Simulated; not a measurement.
Level of theory: DFT PBE, scalar-relativistic, plane waves, PAW. All cells share a 420 eV cutoff and Γ-centred k meshes spaced at most about 0.3 Å⁻¹ (about 0.25 or finer for metals, 2π included). Spin is collinear in cells that carry moments; the others ran without spin or lost their moments.

Temperature and zero-point effects are left out.

Two forms of YbTi3 were relaxed alike.

A. (no moments)

```cif
data_structure
_symmetry_space_group_name_H-M 'Pm-3m'
_symmetry_Int_Tables_number 221
_cell_length_a 4.2930
_cell_length_b 4.2930
_cell_length_c 4.2930
_cell_angle_alpha 90.000
_cell_angle_beta 90.000
_cell_angle_gamma 90.000
_cell_volume 79.12
loop_
_atom_site_label
_atom_site_type_symbol
_atom_site_symmetry_multiplicity
_atom_site_Wyckoff_symbol
_atom_site_fract_x
_atom_site_fract_y
_atom_site_fract_z
_atom_site_occupancy
Yb1 Yb 1 a 0.00000 0.00000 0.00000 1
Ti1 Ti 3 c 0.00000 0.50000 0.50000 1
```

B. (parallel moments up to 0.9 μB)

```cif
data_structure
_symmetry_space_group_name_H-M 'Fm-3m'
_symmetry_Int_Tables_number 225
_cell_length_a 6.8680
_cell_length_b 6.8680
_cell_length_c 6.8680
_cell_angle_alpha 90.000
_cell_angle_beta 90.000
_cell_angle_gamma 90.000
_cell_volume 323.96
loop_
_atom_site_label
_atom_site_type_symbol
_atom_site_symmetry_multiplicity
_atom_site_Wyckoff_symbol
_atom_site_fract_x
_atom_site_fract_y
_atom_site_fract_z
_atom_site_occupancy
Yb1 Yb 4 a 0.00000 0.00000 0.00000 1
Ti1 Ti 4 b 0.50000 0.00000 0.00000 1
Ti2 Ti 8 c 0.25000 0.25000 0.75000 1
```

Question: Which form is favoured at zero pressure, and by what margin per atom?

Answer: A is lower, by 48 meV/atom. A has the Cu3Au (L1_2) type, space group Pm-3m (No. 221), 19.8 Å³/atom and no gap on its mesh; B has the BiF3 (D0_3) type, space group Fm-3m (No. 225), 20.2 Å³/atom and no gap. Counting all near atoms (those within 1.25 times the shortest distance at each site; a plus sign parts nearer from farther groups), A has Yb 12, Ti 12 and B has Yb 8+6, Ti 8+6. Their magnetic states differ too. Even the lower one lies +0.32 eV/atom against the reference forms of the elements (uncorrected), so neither is stable at this level. Both come from invented guesses. The lowest form computed isn't among them: it has the Ni3Sn (D0_19) type, space group P6_3/mmc (No. 194), 20.2 Å³/atom and lies 81 meV/atom below the best shown.

The 4f shell of Yb is treated without a Hubbard U. The magnetic state reached may not be the lowest. Cells relaxed within their symmetry can be saddle points. Some types were kept out of the candidates beforehand, so the set may lack a known form.
